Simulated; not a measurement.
Level of theory: DFT PBE, scalar-relativistic, plane waves, PAW. All cells share a 420 eV cutoff and Γ-centred k meshes spaced at most about 0.3 Å⁻¹ (2π included). No spin polarisation in the final relaxations.

Temperature and zero-point effects are left out. All come from trial cells, and lower structures may exist.

**Question.** These unrelaxed guesses for Mg5CdSe6 are each relaxed within their symmetry. Order them by the energy at which they end, lowest first.
A.

Space group P-3m1 (No. 164). a = 4.034 Å, b = 4.034 Å, c = 19.763 Å, α = 90.00°, β = 90.00°, γ = 120.00°
```
atom  site  symmetry       x       y       z
  Mg    2d       3m. 0.3333  0.6667  0.8333
  Mg    2d       3m. 0.6667  0.3333  0.6667
  Mg    1b      -3m. 0.0000  0.0000  0.5000
  Cd    1a      -3m. 0.0000  0.0000  0.0000
  Se    2c       3m. 0.0000  0.0000  0.7500
  Se    2d       3m. 0.3333  0.6667  0.5833
  Se    2d       3m. 0.3333  0.6667  0.0833
```

B.

Space group P-4m2 (No. 115). a = 4.034 Å, b = 4.034 Å, c = 17.115 Å, α = 90.00°, β = 90.00°, γ = 90.00°
```csv
atom,site,symmetry,x,y,z
Mg,2e,2mm.,0.0000,0.0000,0.6667
Mg,2f,2mm.,0.5000,0.5000,0.8333
Mg,1c,-4m2,0.5000,0.5000,0.5000
Cd,1a,-4m2,0.0000,0.0000,0.0000
Se,2g,2mm.,0.5000,0.0000,0.7500
Se,2g,2mm.,0.0000,0.5000,0.9167
Se,2g,2mm.,0.5000,0.0000,0.4167
```

**Answer.** B (ends in P-4m2, 0 meV/atom), A (ends in P-3m1, 42 meV/atom).

With atoms moved at random, P-4m2 came back. Other cells relaxed within their symmetry can be saddle points. Some types were kept out of the candidates beforehand, so the set may lack a known form.

Of two of the runs behind this (PBE cell relaxation; inputs of 12 atoms), the shorter took 6 min of wall time and the longer 6.3 min, on one thread of Intel Xeon at 2.5 GHz (Skylake/Cascade Lake). Launch command: `dft run input.yaml --threads 1 --pin off --max-ram 2560MiB --backend cpu --events-out ev --progress --plain --runs-dir out`. The hosts were shared, and the program was a development build.
